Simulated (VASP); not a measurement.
PrS:

```
CELL_PARAMETERS angstrom
0.00000 3.10300 3.10300
3.10300 0.00000 3.10300
3.10300 3.10300 0.00000
ATOMIC_POSITIONS crystal
Pr 0.00000 0.00000 0.00000
S 0.25000 0.25000 0.25000
```

The cell comes from a database or a generator and needn't be the stable form of this composition.

Base run:

```yaml
Program: VASP 6.6.1
Functional: PBE
Potentials_or_basis: VASP PAW PBE potentials, release 64 (Pr, S)
Cutoff: 520 eV
k_mesh: 5 × 5 × 5
Occupations: gaussian, width 0.05 eV
Spin: no spin polarisation
Hubbard_terms: Pr f U = 3 eV
```

Its results: band gap on the k mesh none (metal or under the smearing width); pressure 3.3 GPa.

Task: The run is repeated on the same cell with these changes: spin from no spin polarisation to collinear spin, random start; further incar settings from ALGO = Fast; EDIFF = 1e-06; NBANDS = 16 to ALGO = Normal; EDIFF = 1e-06; NBANDS = 20. What comes out?

Result: Band gap on the k mesh none (metal or under the smearing width); pressure 5.7 GPa; net moment -3.00 μB per cell; site moments Pr -2.31; S +0.07 μB.

Caveats: U without spin polarisation on a metal has little footing (some runs); the magnetic or orbital state may not be the lowest (some runs); spin-orbit coupling is left out, which moves the levels of the heavy elements (some runs).

Cost: of two timed runs behind this (PBE+U single point; inputs of 2 atoms), the shorter took 5.1 min of wall time and the longer 8.2 min, on one MPI rank of Intel Xeon Platinum 8175M (Skylake/Cascade Lake). Launch command: `mpirun -np 1 vasp_std > vasp.out`. The hosts were shared with other jobs.
